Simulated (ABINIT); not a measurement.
Set up this calculation in ABINIT 10.8.3 (patched build), as the native input.

| Quantity | Value |
| --- | --- |
| Task | equation of state |
| Functional | PBE |
| Potentials or basis | JTH PAW PBE v2.0 |
| Cutoff | 408 eV |
| k mesh | 10 × 10 × 10 |
| Occupations | fermi-dirac, width 0.05 eV |
| Spin | no spin polarisation |
| Fine-grid cutoff | 816.342 eV |

Crystal: MoAs2.

```
CELL_PARAMETERS angstrom
1.55860 0.89986 6.43185
-1.55860 0.89986 6.43185
0.00000 -1.79972 6.43185
ATOMIC_POSITIONS crystal
Mo 0.00000 0.00000 0.00000
As 0.76114 0.76114 0.76114
As 0.23886 0.23886 0.23886
```

The cell was built by a generator and needn't be a form met in nature.

One way to write it, as run:

run.abi

```
ndtset 7
getwfk -1
scalecart1 3*0.9795861087
scalecart2 3*0.9864848297
scalecart3 3*0.9932883884
scalecart4 3*1.0000000000
scalecart5 3*1.0066227096
scalecart6 3*1.0131594038
scalecart7 3*1.0196128224

pp_dirpath "./"
pseudos "Mo.GGA_PBE-JTH.xml, As.GGA_PBE-JTH.xml"

acell 3*1.0 Angstrom
rprim
     1.5586000000     0.8998600000     6.4318500000
    -1.5586000000     0.8998600000     6.4318500000
     0.0000000000    -1.7997200000     6.4318500000
ntypat 2
znucl 42 33
natom 3
typat 1 2 2
xred
     0.0000000000     0.0000000000     0.0000000000
     0.7611400000     0.7611400000     0.7611400000
     0.2388600000     0.2388600000     0.2388600000

ecut 408.170794 eV
pawecutdg 30.0
pawxcdev 0

kptopt 1
ngkpt 10 10 10
nshiftk 1
shiftk 0.0 0.0 0.0

ixc 11

nband 27
occopt 3
tsmear 0.05 eV

nstep 100
tolvrs 1.0e-9

iomode 3
prtwf 1
prtden 0
prteig 0
prtebands 0
enunit 2
```

Potentials or basis: JTH PAW PBE v2.0.

Run with:

```console
$ abinit run.abi > log 2>&1
```

It gave:

```
Equilibrium volume                        : 18.71 Å³/atom
Bulk modulus at fixed shape and positions : 129 GPa
Pressure derivative of the bulk modulus   : 4.3
```

Caveat: pressures at fixed basis lie under the slope of the energies; the cell was scaled at fixed shape and fractional positions, which overstates the stiffness of a crystal with free parameters, most of all of layers and chains.

Run time: 42 min on 1 thread of Arm Neoverse V1 (shared host), peak memory 0.3 GiB.
